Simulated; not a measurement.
Theory: DFT PBE, scalar-relativistic, plane waves, PAW. Cutoff 420 eV, Γ-centred meshes of about 0.25 Å⁻¹ or finer for metals and 0.3 Å⁻¹ for insulators (2π included), Gaussian smearing. Collinear spin where magnetic atoms keep a moment.

All energies are static (0 K, no zero-point motion).

Two relaxed structures of Ta2Ge5Mo:

A. (no moments)

```
CELL_PARAMETERS angstrom
3.91008 0.00000 0.00000
0.00000 3.91008 0.00000
0.00000 0.00000 9.00377
ATOMIC_POSITIONS crystal
Ta 0.00000 0.00000 0.00000
Ta 0.50000 0.50000 0.50000
Ge 0.00000 0.50000 0.26344
Ge 0.50000 0.00000 0.73656
Ge 0.50000 0.00000 0.26344
Ge 0.00000 0.50000 0.73656
Ge 0.50000 0.50000 0.00000
Mo 0.00000 0.00000 0.50000
```

B. (ferromagnetic moments up to 0.9 μB)

```
CELL_PARAMETERS angstrom
0.00000 4.31074 7.04438
2.44422 0.00000 7.04438
2.44422 4.31074 0.00000
ATOMIC_POSITIONS crystal
Ta 0.81970 0.81970 0.18030
Ta 0.18030 0.18030 0.81970
Ge 0.17181 0.51457 0.48543
Ge 0.48543 0.82819 0.17181
Ge 0.82819 0.48543 0.51457
Ge 0.51457 0.17181 0.82819
Ge 0.00000 0.00000 0.00000
Mo 0.50000 0.50000 0.50000
```

Question: Which would you expect to be lower, and how large is the difference?

Answer: B is lower, by 164 meV/atom. A has space group P4/mmm (No. 123), 17.2 Å³/atom and no gap on its mesh; B has space group Fmmm (No. 69), 18.6 Å³/atom and no gap. Counting Ge atoms around Mo and Ta (those within 1.25 times the shortest such distance or 1.15 times the sum of covalent radii, 1.27 where that leaves under three; a plus sign parts nearer from farther groups; a slash parts the counts of unlike sites), A has Ta 8/4+8, Mo 8 and B has Ta 9, Mo 6. Their magnetic states differ too, which can make part of the margin. The lower one is the more open, so pressure narrows the difference. Even the lower one lies +0.16 eV/atom against the reference forms of the elements (uncorrected), so neither is stable at this level. In A, around Ta on its first site lie 4 Ge at 2.76 Å and 8 Ge at 3.07 Å; Ge on a site of symmetry 2mm has 4 Ge at 2.76 Å, 2 Mo at 2.89 Å, 2 Ta at 2.89 Å, 2 Ge at 3.07 Å and 2 Ta at 3.07 Å; around Mo lie 4 Ta at 2.76 Å and 8 Ge at 2.89 Å; 2 more sites not described. In B, Ta has 1 Ge at 2.54 Å, 8 Ge at 2.73–2.88 Å, 2 Ta at 3.14 Å and 2 Mo at 3.53 Å; Ge on a site of symmetry m has 1 Mo at 2.66 Å, 4 Ta at 2.73–2.88 Å and 4 Ge at 2.80–2.96 Å; Mo has 2 Ge at 2.44 Å, 4 Ge at 2.66 Å and 4 Ta at 3.53 Å; 1 more site not described. Both come from trial cells of a structure search.

These runs have no spin–orbit coupling, which can matter for Ta. Another magnetic order may lie lower. Trial moments fell under 0.15 μB along the way in P4/mmm; another start might hold them. Cells relaxed within their symmetry can be saddle points.

Wall time of the runs with 8 atoms in the input, where recorded: PBE single point, 16 s; PBE cell relaxation (2 runs), 4.1 to 11 min each. They ran on one thread of Intel Xeon 6975P-C (Granite Rapids). Launch command: `dft run input.yaml --threads 1 --pin off --max-ram 2560MiB --backend cpu --events-out ev --progress --plain --runs-dir out`. The times give a sense of scale, and aren't a controlled comparison. The hosts were shared with other jobs. The program was a development build.
